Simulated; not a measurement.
Input

```yaml
crystal:
  lattice:
    - [2.6660744632, 0.0, 0.0]
    - [-1.3330372316, 2.3088882135, 0.0]
    - [0.0, 0.0, 4.5881155161]
  atoms:
    - { symbol: Pt, position: [0.3333333333, 0.6666666667, 0.25] }
    - { symbol: Pt, position: [0.6666666667, 0.3333333333, 0.75] }
hamiltonian:
  xc: rpbe
  pseudopotentials:
    kind: paw
    paw:
      Pt: "pseudopotentials/Pt.paw"
basis:
  ecutwfc: 420
  fft_grid_basis: typed
kpoints:
  mp_grid: { grid: [15, 15, 8], shift: [0, 0, 0] }
magnetization:
  spin_polarized: false
scf:
  occupations: { method: fermi_dirac, width: 0.1 }
  lower_state_search: "off"
output:
  stress: true
```

Output

```
Engine: dft, x86_64-unknown-linux-gnu
Pseudopotentials: kind: paw
Pseudopotential: Pt, paw, valence charge 18, recommended cutoff 420 eV (normal) 
Functional definition: RPBE
  parameter kappa = 0.804
  parameter beta = 0.06672455060314922
  exchange = rpbe_x(kappa = kappa, mu = beta*pi^2/3)
  correlation = pbe_c(beta = beta)
Crystal: 2 atoms, lattice volume = 28.243 Å³
Basis set: ecut = 420 eV, 549 PW (Γ)
Bands: 22, of which v1, the nominal top of the filled ones, is band 18 counted from 1 (17 counted from 0)
Symmetry: 24 space group operations
Space group: P63/mmc (ITA 194), of the structure as read, at distance tolerance 3.0e-5 Å
k-points: 135 of 1800
Non-local potential: Pt, projectors of the file, l = 0: 3, l = 1: 2, l = 2: 2, l = 3: 1
PAW form: soft (Blöchl's): semilocal exchange-correlation on the pseudo side does not see the compensation charge
PAW frozen core: Pt, regenerated for the run's functional, and the local potential with it (the file was generated under x = pbe(κ = 0.804, μ = 0.2195149727645171), c = pbe(β = 0.06672455060314922))
PAW one-centre angular grid: Pt, 590 points (default); XC on 64 Gauss nodes
Initial density: superposition of atomic densities (neutral atoms: chi_scale 0, normalization atom), corrected by the library's trained network
Initial wavefunctions: pseudopotential atomic-orbital guess
Functional: x = rpbe, c = pbe(β = 0.06672455060314922)
SCF iter   1: F=—  HF=-25073.094490 eV  |F-HF|=—  |Δ(HF+E_count)|=         —  Δρ=7.37e-3  dr2=5.32e-3  ethr=1.77e-3  ⟨swp⟩=5.0  Hψ=11626  notcnv=0
SCF iter   2: F=—  HF=-25073.096893 eV  |F-HF|=—  |Δ(HF+E_count)|=   2.40e-3  Δρ=3.73e-3  dr2=1.34e-3  ethr=1.48e-5  ⟨swp⟩=2.1  Hψ=5144  notcnv=0
SCF iter   3: F=—  HF=-25073.097493 eV  |F-HF|=—  |Δ(HF+E_count)|=   6.01e-4  Δρ=5.60e-4  dr2=3.58e-5  ethr=3.73e-6  ⟨swp⟩=2.4  Hψ=4538  notcnv=0
SCF iter   4: F=—  HF=-25073.097522 eV  |F-HF|=—  |Δ(HF+E_count)|=   2.87e-5  Δρ=8.59e-5  dr2=1.14e-6  ethr=9.95e-8  ⟨swp⟩=2.0  Hψ=4250  notcnv=0
SCF iter   5: F=—  HF=-25073.097522 eV  |F-HF|=—  |Δ(HF+E_count)|=   1.91e-7  Δρ=2.41e-5  dr2=1.44e-7  ethr=3.16e-9  ⟨swp⟩=2.2  Hψ=5086  notcnv=0
SCF iter   6: F=-25073.097522 eV  HF=-25073.097522 eV  |F-HF|=9.31e-10  |Δ(HF+E_count)|=   1.75e-8  Δρ=5.80e-6  dr2=5.64e-9  ethr=2.78e-10  ⟨swp⟩=4.0  Hψ=9861  notcnv=0
SCF 1 converged in 6 iterations: F = -25073.097522 eV  dr2 = 5.64e-9
SCF converged after 6 iterations
Free energy (F): -25073.097522 eV
Harris-Foulkes:  -25073.097522 eV  (|F-HF|=9.31e-10)
Internal energy: -25072.997404 eV  (E = F + TS)
E sigma→0 (E₀):  -25073.047463 eV
Entropy (-TS):   -0.100118 eV (-50.059 meV/atom)
Fermi energy:    25.575684 eV
--- Per-component energies (eV) ---
  E_band       = -189.056212
  E_kinetic    = 1283.258546
  E_local      = -2753.501026  (includes V_loc(G=0)·N_el)
  E_nonlocal   = 398.621642
  E_hartree    = 1034.257185
  E_xc         = -527.019571
  E_vxc        = -609.635489  (∫ρ·V_xc dr)
  E_paw        = -18935.935772  (= ΣΔE_a)
  E_vpaw       = -576.314347  (= ΣTr[D̂ρ^β])
  E_aug_tail   = 0.000395  (compensation charges beyond the density's cutoff)
  E_ewald      = -5572.604159
  E_core_change = -0.074643  (= ΣΔE_core)
  E_smearing   = -0.100118  (= −TS)
  E_closure    = -0.000000  (closes the sum)
  Σ components = -25073.097522   (vs F -25073.097522, Δ=0.00e0)
--- Stress (GPa, compression-positive) ---
       41.981430       0.000000      -0.000000
        0.000000      41.981430      -0.000000
       -0.000000      -0.000000      38.174223
  P = ⅓ Tr σ = 40.7124 GPa (407.124 kbar)
```

The RPBE equation of state behind this (2 atoms in its input) took 1.9 s of wall time on 2 threads (processor not recorded). The program was a development build.
